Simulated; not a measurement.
## 4 guesses for HfIn₂Se₅ and where they end

Computed with an electronic-structure code, DFT PBE, scalar-relativistic, plane waves, PAW. All cells share a 420 eV cutoff and Γ-centred k meshes spaced about 0.3 Å⁻¹ or finer (0.25 for metals, 2π included). No spin polarisation in the final relaxations.

Each guess was relaxed in cell and atoms at zero pressure, within the symmetry of its start. Temperature and zero-point effects are left out. Coordination counts Se atoms around Hf and In (those within 1.25 times the shortest such distance or 1.15 times the sum of covalent radii; a plus sign parts nearer from farther groups; a slash parts the counts of unlike sites).

```
guess                            made from  start group  V start (Å³/atom)  end group  V end (Å³/atom)  coordination at the end  gap on mesh (eV)  E over the lowest end (meV/atom)
    1  a cell proposed by chemical analogy        P-3m1               26.6      P-3m1             29.2             Hf 6, In 3+3              0.22                                 6
    2  a cell proposed by chemical analogy         P3m1               27.2       P3m1             30.3             Hf 6, In 4/6              0.75                                 0
    3                         Li5NCl2 type         R-3m               22.9       R-3m             29.5             Hf 6, In 3+3              0.23                                 6
    4  a cell proposed by chemical analogy         Cmcm               25.1          ?                ?                        ?                 ?                                 ?
```

Guess 4 as it starts:

```yaml
crystal:
  lattice:
    - [2.05000, -6.80000, 0.00000]
    - [2.05000, 6.80000, 0.00000]
    - [0.00000, 0.00000, 14.40000]
  atoms:
    - { symbol: Hf, position: [0.81000, 0.19000, 0.75000] }
    - { symbol: Hf, position: [0.19000, 0.81000, 0.25000] }
    - { symbol: In, position: [0.13500, 0.86500, 0.56500] }
    - { symbol: In, position: [0.13500, 0.86500, 0.93500] }
    - { symbol: In, position: [0.86500, 0.13500, 0.06500] }
    - { symbol: In, position: [0.86500, 0.13500, 0.43500] }
    - { symbol: Se, position: [0.68800, 0.31200, 0.57000] }
    - { symbol: Se, position: [0.95200, 0.04800, 0.61500] }
    - { symbol: Se, position: [0.23500, 0.76500, 0.75000] }
    - { symbol: Se, position: [0.68800, 0.31200, 0.93000] }
    - { symbol: Se, position: [0.95200, 0.04800, 0.88500] }
    - { symbol: Se, position: [0.31200, 0.68800, 0.07000] }
    - { symbol: Se, position: [0.04800, 0.95200, 0.11500] }
    - { symbol: Se, position: [0.76500, 0.23500, 0.25000] }
    - { symbol: Se, position: [0.31200, 0.68800, 0.43000] }
    - { symbol: Se, position: [0.04800, 0.95200, 0.38500] }
```

Task: Fill in the missing row: what does this guess relax into, and where does it rank?

Result: It ends in space group Cmcm (No. 63), with a = 4.735 Å, b = 14.433 Å, c = 14.219 Å, 30.4 Å³/atom and no gap. It lies 120 meV/atom over the lowest end, above guess 3 and so the highest of the set. Counting Se atoms around Hf and In, this end has Hf 4+2, In 5 and the lowest (guess 2) has Hf 6, In 4/6.

```
Hf In Se
1.0
     2.36769   -7.21674    0.00000
     2.36769    7.21674    0.00000
     0.00000    0.00000   14.21915
Hf In Se
2 4 10
Direct
  0.83270 0.16730 0.75000
  0.16730 0.83270 0.25000
  0.14534 0.85466 0.51847
  0.14534 0.85466 0.98153
  0.85466 0.14534 0.01847
  0.85466 0.14534 0.48153
  0.69088 0.30912 0.59699
  0.96286 0.03714 0.62641
  0.26086 0.73914 0.75000
  0.69088 0.30912 0.90301
  0.96286 0.03714 0.87359
  0.30912 0.69088 0.09699
  0.03714 0.96286 0.12641
  0.73914 0.26086 0.25000
  0.30912 0.69088 0.40301
  0.03714 0.96286 0.37359
```

The zero of energy is the elements' standard structures at the same level; no fitted shifts are applied.

Task: Is the lowest end bound against the elements?

Result: Yes: its formation energy is −0.794 eV/atom. It lies below the elements, which doesn't yet make it stable against other compounds or structures.

No dispersion correction is applied, so the spacing and binding between layers, chains or molecules are poorly described (P3m1, P-3m1, R-3m), and this can change margins and order among such cells. Spin–orbit coupling, which can matter for Hf, is left out. Kohn–Sham gaps at this level usually fall short of measured ones. The zero gap of Cmcm may come from the functional, which often closes small gaps. The reference form of Se is held partly by dispersion forces, which this level lacks. With atoms moved at random, P3m1 came back. Without a clear test, and held by symmetry: P-3m1, R-3m and Cmcm. A lower structure may well exist outside this small set. Some structure types and database cells were kept out of the candidates from the start, so a known form may be missing.

Run times: 8 of the runs behind this (inputs of 8 to 16 atoms; 1 unconverged or failed) lasted 12 s to 14 min of wall time each (median 2.1 min), on one thread of Intel Xeon 6975P-C (Granite Rapids). Launch command: `dft run input.yaml --threads 1 --pin off --max-ram 2560MiB --backend cpu --events-out ev --progress --plain --runs-dir out`. The hosts were shared with other jobs. The program was a development build.
